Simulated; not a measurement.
A trial form of Cd4TeO3

Method: DFT PBE, scalar-relativistic, plane waves, PAW. Cutoff 420 eV, Gaussian smearing, Γ-centred meshes. Cell and atoms relax first on a coarse mesh, the cell is then made exact in the group found at 0.06 to 0.08 Å, and last on a converged mesh; the steps can't lower the symmetry of their start. No spin polarisation.

Recipe of this trial structure of Cd4TeO3: species swapped into a database cell of AlCr3B4 (Pmmm, No. 47), with Te on the Al sites, O on the Cr sites and Cd on the B sites. The dimensions are guesses.

```cif
data_structure
_symmetry_space_group_name_H-M 'Pmmm'
_symmetry_Int_Tables_number 47
_cell_length_a 3.6888
_cell_length_b 3.7137
_cell_length_c 9.9821
_cell_angle_alpha 90.000
_cell_angle_beta 90.000
_cell_angle_gamma 90.000
_cell_volume 136.74
loop_
_atom_site_label
_atom_site_type_symbol
_atom_site_symmetry_multiplicity
_atom_site_Wyckoff_symbol
_atom_site_fract_x
_atom_site_fract_y
_atom_site_fract_z
_atom_site_occupancy
Cd1 Cd 2 t 0.50000 0.50000 0.21200 1
Cd2 Cd 2 s 0.50000 0.00000 0.10600 1
Te1 Te 1 h 0.50000 0.50000 0.50000 1
O1 O 2 q 0.00000 0.00000 0.31200 1
O2 O 1 e 0.00000 0.50000 0.00000 1
```

Formation energies are uncorrected and refer to the elements' standard structures at the same level (O₂ as a molecule).

Task: Describe the relaxed structure.

Result: The symmetry stays Pmmm (No. 47). The volume per atom grows by 2.6 %, from 17.1 to 17.5 Å³. The shortest distance goes from 2.12 Å (Cd–Cd) to 2.37 Å (Cd–O). Conventional cell: a = 3.085 Å, b = 3.201 Å, c = 14.208 Å. Cd on its first site is surrounded by 4 O at 2.43 Å, 1 Te at 2.96 Å and 6 Cd at 3.09–3.20 Å; Cd on its second site has 2 O at 2.37 Å, 4 O at 2.61 Å, 1 Cd at 2.75 Å and 6 Cd at 3.09–3.20 Å; around Te lie 2 Cd at 2.96 Å and 4 Te at 3.09–3.20 Å; O on a site of symmetry mm2 is surrounded by 6 Cd at 2.37–2.43 Å; O on a site of symmetry mmm is surrounded by 8 Cd at 2.61 Å.

```
Cd Te O
1.0
     3.08542    0.00000    0.00000
     0.00000    3.20056    0.00000
     0.00000    0.00000   14.20836
Cd Te O
4 1 3
Direct
  0.50000 0.50000 0.29184
  0.50000 0.50000 0.70816
  0.50000 0.00000 0.09667
  0.50000 0.00000 0.90333
  0.50000 0.50000 0.50000
  0.00000 0.00000 0.22344
  0.00000 0.00000 0.77656
  0.00000 0.50000 0.00000
```

Task: How does it come out in energy, and is it a metal?

Result: The formation energy is −0.55 eV/atom and the gap on the 10×10×4 mesh of the 8-atom cell is 0 eV (a metal).

The last run used Gaussian smearing of 0.10 eV. These runs have no spin–orbit coupling, which can matter for Te. The reference form of Te is held partly by dispersion forces, which this level lacks. A structure relaxed within its symmetry needn't be a true minimum. Another cell of the same search, in I-42m, lies 215 meV/atom lower, so this cell isn't the stable form at this level.

Cost: 4 of the runs behind this (inputs of 8 atoms; 1 unconverged or failed) lasted 58 s to 4 min of wall time each, on one thread of Intel Xeon 6975P-C (Granite Rapids). Launch command: `dft run input.yaml --threads 1 --pin off --max-ram 2560MiB --backend cpu --events-out ev --progress --plain --runs-dir out`. The hosts were shared, and the program was a development build.
